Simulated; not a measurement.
The system is BaCu.

```xyz
2
Lattice="0.0000 2.9876 2.9876 2.9876 0.0000 2.9876 2.9876 2.9876 0.0000" Properties=species:S:1:pos:R:3 pbc="T T T"
Ba    0.0000    0.0000    0.0000
Cu    2.9876    2.9876    2.9876
```

The cell was built by a generator and needn't be a form met in nature.

Base run:

| Item | Value |
| --- | --- |
| Program | unnamed code |
| Functional | RPBE |
| Potentials or basis | built-in PAW |
| Cutoff | 420 eV (not typed: the program's choice for these potentials) |
| k mesh | 8 × 8 × 8 |
| Occupations | fermi-dirac, width 0.05 eV |
| Spin | no spin polarisation |

Its results: band gap on the k mesh none (metal or under the smearing width); pressure 12.7 GPa.

Question: After a change of settings the same cell gave: band gap on the k mesh none (metal or under the smearing width); pressure 7.8 GPa. Which change was it?
A. functional from RPBE to PBEsol; hubbard terms from none to Cu d U = 8 eV; hubbard projectors from none to ortho-atomic (the default)
B. functional from RPBE to PBE
C. functional from RPBE to PBEsol
D. functional from RPBE to LDA

Answer: C.

PBEsol binds more tightly than RPBE, so the same cell stands under less pressure.

Caveats: spin-orbit coupling is left out, which moves the levels of the heavy elements; the PAW data sets come from PBE, with cores solved anew for the run's functional, which leaves a small shift of forces and pressure.

Timing: 11 timed runs behind this (inputs of 2 atoms) took 2.7 to 3.8 s of wall time each (median 3.4 s), on 2 threads of Arm Neoverse V1. Of these: PBE band structure, 2.7 s; PBEsol band structure, 2.8 s; RPBE band structure, 2.8 s; LDA band structure, 3.7 s. This isn't a like-for-like benchmark. The hosts were shared with other jobs. The program was a development build.
